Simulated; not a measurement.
Ba$_{2}$LaSbO$_{6}$: input and output

The input, for the program (plane waves, PAW):

```yaml
crystal:
  lattice:
    - [0.0, 4.318828, 4.318828]
    - [4.318828, 0.0, 4.318828]
    - [4.318828, 4.318828, 0.0]
  atoms:
    - { symbol: La, position: [0.5, 0.5, 0.5] }
    - { symbol: O, position: [0.765, 0.235, 0.235] }
    - { symbol: O, position: [0.235, 0.765, 0.235] }
    - { symbol: O, position: [0.235, 0.765, 0.765] }
    - { symbol: O, position: [0.765, 0.235, 0.765] }
    - { symbol: O, position: [0.235, 0.235, 0.765] }
    - { symbol: O, position: [0.765, 0.765, 0.235] }
    - { symbol: Sb, position: [0.0, 0.0, 0.0] }
    - { symbol: Ba, position: [0.25, 0.25, 0.25] }
    - { symbol: Ba, position: [0.75, 0.75, 0.75] }
  symmetry: { tolerance: 0.0003 }
kpoints:
  mp_grid: { grid: [5, 5, 5], shift: [0, 0, 0] }
  band_path:
    path:
      - [0.0, 0.0, 0.0]
      - [0.5, 0.0, 0.5]
      - [0.625, 0.25, 0.625]
      - [0.375, 0.375, 0.75]
      - [0.0, 0.0, 0.0]
      - [0.5, 0.5, 0.5]
      - [0.5, 0.25, 0.75]
      - [0.5, 0.0, 0.5]
    npoints: 8
magnetization:
  spin_polarized: false
scf:
  occupations: { method: fermi_dirac }
  lower_state_search: "off"
  max_iter: 200
hamiltonian:
  pseudopotentials: { kind: paw }
  xc: r2scan
basis:
  ecutwfc: 500
  fft_grid_basis: typed
output:
  forces: true
  stress: true
  eigenvalues: true
  bader: true
  populations: true
  elf: true
  write_potential: true
  volumetric_format: npy
  dos:
    e_range: [-12, 8]
    de: 0.05
    projected: { site_lists: { Ba: [Ba], La: [La], O: [O], Sb: [Sb] } }
checkpoint:
  read: saved_state
```

The run starts from an earlier solution of this cell. 

Excerpt of what it printed:

```
SCF iter   1: F=-28116.9416 eV  Δρ=5.68e-4  dr2=1.44e-4  dr2_τ=1.54e-3
SCF iter   2: F=-28116.9418 eV  Δρ=2.91e-4  dr2=3.37e-5  dr2_τ=6.62e-5
SCF iter   3: F=-28116.9417 eV  Δρ=5.93e-5  dr2=3.87e-6  dr2_τ=1.46e-6
SCF iter   4: F=-28116.9417 eV  Δρ=1.91e-5  dr2=2.80e-7  dr2_τ=1.43e-7
SCF iter   5: F=-28116.9417 eV  Δρ=7.29e-6  dr2=2.78e-8  dr2_τ=3.74e-8
Free energy (F): -28116.9417 eV
Harris-Foulkes:  -28116.9417 eV  (|F-HF|=1.12e-7)
Internal energy: -28116.9417 eV  (E = F + TS)
E sigma→0 (E₀):  -28116.9417 eV
Fermi energy:    11.2719 eV
--- Forces (eV/Å), atoms counted from 1 ---
  atom   1  La     0.0000     0.0000     0.0000
  atom   2  O     -1.4780     0.0000     0.0000
  atom   3  O      0.0000    -1.4780     0.0000
  atom   4  O      1.4780     0.0000     0.0000
  atom   5  O      0.0000     1.4780     0.0000
  atom   6  O      0.0000     0.0000    -1.4780
  atom   7  O      0.0000     0.0000     1.4780
  atom   8  Sb     0.0000     0.0000     0.0000
  atom   9  Ba     0.0000     0.0000     0.0000
  atom  10  Ba     0.0000     0.0000     0.0000
--- Stress (GPa, compression-positive) ---
        0.7409       0.0000       0.0000
        0.0000       0.7409       0.0000
        0.0000       0.0000       0.7409
  P = ⅓ Tr σ = 0.7409 GPa (7.409 kbar)
--- Löwdin populations: 10 sites ---
  site symbol       q [e]
     0     La     10.5207
     1      O      6.9219
     2      O      6.9219
     3      O      6.9219
     4      O      6.9219
     5      O      6.9219
     6      O      6.9219
     7     Sb     12.8891
     8     Ba      8.1579
     9     Ba      8.1579
  spilling = 0.0091 (of n_electrons = 82.0000)
--- Bader charges: 10 sites ---
  site symbol  charge [e]  shift [e]
     0     La      2.0927     0.0003
     1      O     -1.3708     0.0024
     2      O     -1.3708     0.0024
     3      O     -1.3708     0.0024
     4      O     -1.3708     0.0024
     5      O     -1.3708     0.0024
     6      O     -1.3708     0.0024
     7     Sb      2.9325     0.0145
     8     Ba      1.5998     0.0000
     9     Ba      1.5998     0.0000
```

Origin: a known structure type with other elements, at an estimated volume, so it need not be a known compound. Caveats: f levels without a U or exact exchange are poorly placed.

Cost: the run behind this (10 atoms in its input) needed 93 s of wall time on one thread (processor not recorded). The program was a development build.
